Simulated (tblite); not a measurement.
# How the settings of tblite move a run on AgF

Simulated with tblite 0.8.0. This is a test of settings. The cell was built from a prototype and was relaxed with r2SCAN in plane waves (unnamed code). Not every such cell is a known phase. All runs are without spin polarisation.

It is hexagonal, P6_3mc (No. 186); conventional cell a = 3.086 Å, c = 7.444 Å, 15.35 Å³ an atom. Ag has 4 F at 2.15–2.38 Å; F has 4 Ag at 2.15–2.38 Å.

The base run uses GFN2-xTB on a cluster of 128 atoms.

```python
import json
from ase import Atoms
from ase.build import make_supercell
from ase.units import Bohr, GPa, Hartree
from tblite.interface import Calculator

atoms = Atoms(['Ag', 'Ag', 'F', 'F'],
              cell=[[3.08592888, 0.0, 0.0], [-1.54296444, 2.6724928, 0.0], [0.0, 0.0, 7.44387262]],
              scaled_positions=[[0.333333333, 0.666666667, 0.04322096], [0.666666667, 0.333333333, 0.54322096], [0.333333333, 0.666666667, 0.33177904], [0.666666667, 0.333333333, 0.83177904]],
              pbc=True)
cluster = make_supercell(atoms, [[4, 0, 0], [0, 4, 0], [0, 0, 2]])
calc = Calculator('GFN2-xTB', cluster.numbers, cluster.positions / Bohr, lattice=cluster.cell[:] / Bohr, periodic=cluster.pbc)
calc.set('temperature', 0.02 / Hartree)
calc.set('max-iter', 150)
res = calc.singlepoint()
levels = res.get('orbital-energies') * Hartree
nv = round(res.get('orbital-occupations').sum() / 2)
cells = len(cluster) // len(atoms)
out = {'energy_per_cell': res.get('energy') * Hartree / cells, 'homo': levels[nv - 1], 'lumo': levels[nv],
       'stress': (-res.get('virial') * Hartree / cluster.get_volume() / GPa).tolist(), 'charges': res.get('charges')[:len(atoms)].tolist(), 'electrons': 2 * nv / cells}
json.dump(out, open('results.json', 'w'))
for key, value in out.items():
    print(key, value)
```

Command: `python run.py`. It took 12 s on 1 thread of Arm Neoverse V2, on a shared host, peak memory 0.19 GiB.

It converged with a gap of 0.98 eV and a pressure of 6.72 GPa (positive in compression). xTB was fitted to molecules, so gaps, charges and pressures of solids can be far off.

Each further run moved one setting: mixer-damping (damping of the charge mixer); accuracy (scale of the thresholds); method (Hamiltonian); cluster (size of the cluster in conventional cells). Changes are from the base run, which isn't itself converged in every setting; energies of another Hamiltonian, functional, basis or charge aren't compared, and those at a high electronic temperature are mostly its entropy term.

```csv
setting,how it ended,gap change (eV),energy change (meV/atom),pressure change (GPa),time (s)
mixer-damping = 0.1,converged,0.00,0.0,0.00,13
accuracy = 10.0,converged,0.00,0.0,0.00,10
method = IPEA1-xTB,converged,0.42,–,-5.07,8.2
cluster = 1x1x1 (poor on purpose),converged,1.13,-897.9,-13.34,0.87
```

mixer-damping = 0.1 changes nothing that matters here. accuracy = 10.0 changes nothing that matters here.

Spin-orbit coupling is left out.
